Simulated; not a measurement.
Zincblende NaI at its r2SCAN geometry, run in a plane-wave code at 3 levels of theory. Non-magnetic throughout. Whether this structure exists isn't addressed.

The HSE06+SOC input:
```yaml
crystal:
  lattice:
    - [0.0, 3.5431926705, 3.5431926705]
    - [3.5431926705, 0.0, 3.5431926705]
    - [3.5431926705, 3.5431926705, 0.0]
  atoms:
    - { symbol: Na, position: [0.0, 0.0, 0.0] }
    - { symbol: I, position: [0.25, 0.25, 0.25] }
kpoints:
  mp_grid: { grid: [4, 4, 4] }
  band_path:
    path:
      - [0.0, 0.0, 0.0]
      - [-0.5, -0.5, 0.0]
      - [-0.375, -0.375, 0.25]
      - [-0.375, 0.0, 0.375]
      - [0.0, 0.0, 0.5]
      - [-0.5, -0.25, 0.25]
    npoints: 1
hamiltonian:
  xc: hse06
scf:
  occupations: { method: fixed }
  n_extra_bands: 8
magnetization:
  noncollinear: true
  spin_orbit: true
output:
  eigenvalues: true
```

Main results, then, where recorded, the levels near the gap in eV from the Fermi energy (columns number the bands from 0), one row a point of the path (Γ, X, U, K, L, W):
```
Crystal: 2 atoms, lattice volume = 88.964 Å³
Symmetry: 24 space group operations + 24 with time reversal
Magnetic group: BNS 216.75 (UNI 1577)
```
```
Basis set: ecut = 420 eV, 1807 PW (Γ)
k-points: 8 of 64 (time reversal used)
Exchange kernel: α = 0.2500, screened, ω = 0.2079 Å⁻¹, Wigner–Seitz truncation, v(0) = 1044.1045 eV·Å³, q-mesh 4×4×4
hybrid outer 1: dexx = +2.476e-3 eV, tail = 1.38e-5 eV
hybrid outer 2: dexx = +1.367e-7 eV, tail = 9.57e-8 eV, Δε = 2.38e-3 eV
hybrid SCF converged: 2 outer / 7 inner (+5 warm-up)
Free energy (F): -9004.638440 eV
Fermi energy:    0.194751 eV
```
```tsv
band_16	band_17	band_18	band_19	band_20	band_21	band_22	band_23	band_24	band_25	band_26	band_27	band_28	band_29	band_30	band_31
-24.616	-24.616	-11.620	-11.620	-1.073	-1.073	0.000	0.000	0.000	0.000	4.473	4.473	8.681	8.681	8.681	8.681
-24.617	-24.617	-11.423	-11.423	-1.799	-1.799	-0.862	-0.862	-0.462	-0.462	5.772	5.772	6.908	6.908	9.809	9.809
-24.618	-24.617	-11.426	-11.426	-1.763	-1.686	-0.996	-0.882	-0.510	-0.490	6.351	6.357	7.470	7.513	8.993	9.010
-24.618	-24.617	-11.426	-11.426	-1.763	-1.686	-0.996	-0.882	-0.510	-0.490	6.351	6.357	7.470	7.513	8.993	9.010
-24.617	-24.617	-11.471	-11.471	-1.825	-1.825	-0.676	-0.676	-0.154	-0.154	6.118	6.118	8.379	8.379	8.398	8.398
-24.618	-24.618	-11.422	-11.422	-1.747	-1.657	-0.979	-0.839	-0.638	-0.609	6.664	6.665	8.038	8.213	8.219	8.333
```

The HSE06+SOC gap is direct at Γ: 4.47 eV.

DDH-PBE0. Against the first input these blocks differ (the band path and keys that only write files left aside):
```yaml
crystal:
  # lattice and atoms as above
  host: atoms
hamiltonian:
  xc:
    exchange: pbe
    correlation: pbe
    exx: { coeff: inverse_dielectric }
scf:
  occupations: { method: fixed }
  n_extra_bands: 4
output:
  forces: true
  stress: true
  eigenvalues: true
```
(magnetization left out)

```
ε∞ on k-mesh 4×4×4 of a primitive cell: xx 2.6214, yy 2.6214, zz 2.6214; 3/Tr ε∞, of that cell with its empty space = 0.3814822739706509
Basis set: ecut = 420 eV, 1807 PW (Γ)
k-points: 8 of 64 (time reversal used)
hybrid outer 1: dexx = +1.242e-2 eV, tail = 7.05e-5 eV
hybrid outer 2: dexx = +1.186e-6 eV, tail = 5.94e-8 eV, Δε = 7.18e-3 eV
hybrid SCF converged: 2 outer / 9 inner (+2 warm-up)
Free energy (F): -9008.291845 eV
Fermi energy:    -1.111043 eV
--- Stress (GPa, compression-positive) ---
        0.093628       0.000000       0.000000
        0.000000       0.093628       0.000000
        0.000000       0.000000       0.093628
  P = ⅓ Tr σ = 0.0936 GPa (0.936 kbar)
```
```tsv
band_8	band_9	band_10	band_11	band_12	band_13	band_14	band_15
-25.587	-11.813	0.000	0.000	0.000	6.421	10.738	10.738
-25.588	-11.601	-1.268	-0.457	-0.457	7.692	8.915	11.957
-25.588	-11.605	-1.074	-0.788	-0.357	8.296	9.524	11.093
-25.588	-11.605	-1.074	-0.788	-0.357	8.296	9.524	11.093
-25.587	-11.653	-1.372	-0.155	-0.155	8.117	10.379	10.430
-25.588	-11.601	-0.957	-0.830	-0.506	8.608	10.240	10.270
```

DDH-PBE0 gives a direct gap of 6.42 eV at Γ. The mean stress, +0.1 GPa, is small, and the program warns that its thresholds are loose for a hybrid's stress.

Hartree-Fock. Against the first input these blocks differ (the band path and keys that only write files left aside):
```yaml
hamiltonian:
  xc: hf
scf:
  occupations: { method: fixed }
  n_extra_bands: 4
output:
  forces: true
  stress: true
  eigenvalues: true
```
(magnetization left out)

```
Basis set: ecut = 420 eV, 1807 PW (Γ)
k-points: 8 of 64 (time reversal used)
hybrid outer 1: dexx = +1.890e-1 eV, tail = 2.79e-3 eV
hybrid outer 2: dexx = +1.419e-4 eV, tail = 1.72e-5 eV, Δε = 8.98e-2 eV
hybrid outer 3: dexx = +5.145e-7 eV, tail = 9.27e-8 eV, Δε = 1.21e-3 eV, ΔF = 3.47e-18 eV/Å
hybrid outer 4: dexx = +4.070e-9 eV, tail = 6.70e-9 eV, Δε = 2.01e-4 eV, ΔF = 2.31e-18 eV/Å
hybrid SCF converged: 4 outer / 17 inner (+2 warm-up)
Free energy (F): -8930.724048 eV
Fermi energy:    -2.739494 eV
--- Stress (GPa, compression-positive) ---
        1.192842       0.000000       0.000000
        0.000000       1.192842       0.000000
        0.000000       0.000000       1.192842
  P = ⅓ Tr σ = 1.1928 GPa (11.928 kbar)
```
```tsv
band_8	band_9	band_10	band_11	band_12	band_13	band_14	band_15
-31.215	-13.998	0.000	0.000	0.000	10.502	15.191	15.191
-31.217	-13.712	-1.484	-0.550	-0.550	11.551	13.171	16.591
-31.217	-13.718	-1.252	-0.934	-0.429	12.223	13.817	15.662
-31.217	-13.718	-1.252	-0.934	-0.429	12.223	13.817	15.662
-31.216	-13.782	-1.615	-0.186	-0.186	12.360	14.459	14.715
-31.217	-13.712	-1.102	-0.994	-0.600	12.515	14.469	14.921
```

The Hartree-Fock gap is direct at Γ: 10.50 eV. The mean pressure is +1.2 GPa (compression positive), so Hartree-Fock would enlarge the cell's volume. The stress of a hybrid is loosely converged here.

Totals of different functionals, or with and without spin-orbit coupling, can't be compared.

Only the levels marked +SOC include spin-orbit coupling.

The meshes of the hybrids are coarse, so their gaps aren't converged to the digits shown.

Cost: 7 timed runs behind this (inputs of 2 atoms) needed 1.5 to 72 s of wall time each (median 14 s), on 2 threads of Intel Xeon 6975P-C (Granite Rapids). Among them: PBE band structure, 1.5 s; PBE relaxation, 5.9 s; r2SCAN relaxation, 9.4 s. Launch command: `dft run input.yaml --threads 2 --pin off --max-ram 2211MiB --backend cpu --events-out ev --progress --plain --runs-dir out`. This isn't a like-for-like benchmark. The machines were shared, and the program was a development build.
